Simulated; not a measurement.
# WF5: computed properties

All numbers below come from an electronic-structure code, DFT PBE, scalar-relativistic, plane waves, PAW.

Settings: cutoff 420 eV, Γ-centred mesh 12×12×4 on the computed 6-atom cell, Gaussian smearing of 0.10 eV; no spin polarisation.

The structure is relaxed at this level of theory with its symmetry kept, and needn't be the ground state of this composition.

Space group P6/mmm (No. 191). a = 2.994 Å, b = 2.994 Å, c = 12.473 Å, α = 90.00°, β = 90.00°, γ = 120.00°
```
atom  site  symmetry       x       y       z
   W    1b     6/mmm  0.0000  0.0000  0.5000
   F    1a     6/mmm  0.0000  0.0000  0.0000
   F    2e       6mm  0.0000  0.0000  0.1322
   F    2e       6mm  0.0000  0.0000  0.6457
```

```json
{
 "Space group": "P6/mmm (No. 191)",
 "Volume per atom": "16.14 Å³",
 "Formation energy from the elements' standard states (uncorrected)": "-0.625 eV/atom",
 "Kohn–Sham band gap": "none (metal)",
 "Density of states at the Fermi level": "9.1 states/eV per cell",
 "Orbital (Löwdin) character within 0.5 eV of the Fermi level": "F 2p 69 %, W 5d 27 %",
 "Bader charge by site (e)": "W (1 in the cell) 1.20, F (1 in the cell) 0.10, F (2 in the cell) -0.12, F (2 in the cell) -0.53"
}
```

Spin-orbit coupling is left out, which matters for the bands of heavy elements. The cell holds layers, chains or molecules and no dispersion correction was added, so their binding is poorly described. Spin polarisation was left out, and a magnetic state may lie lower.

Another cell of WF5 relaxed alike, in I4/m, lies 1.87 eV/atom lower, so this cell isn't the stable form at this level.

The cell was found from a structure generator's guess, not taken from experiment. Löwdin shares on free-atom orbitals overweight diffuse shells.

Wall-clock times with 6 atoms in the input, where recorded: PBE single point, 41 s; PBE cell relaxation (2 runs), 58 s to 1.8 min each. They ran on one thread of Intel Xeon 6975P-C (Granite Rapids). Launch command: `dft run input.yaml --threads 1 --pin off --max-ram 2560MiB --backend cpu --events-out ev --progress --plain --runs-dir out`. Each time covers all that its run computed. The hosts were shared with other jobs. The program was a development build.
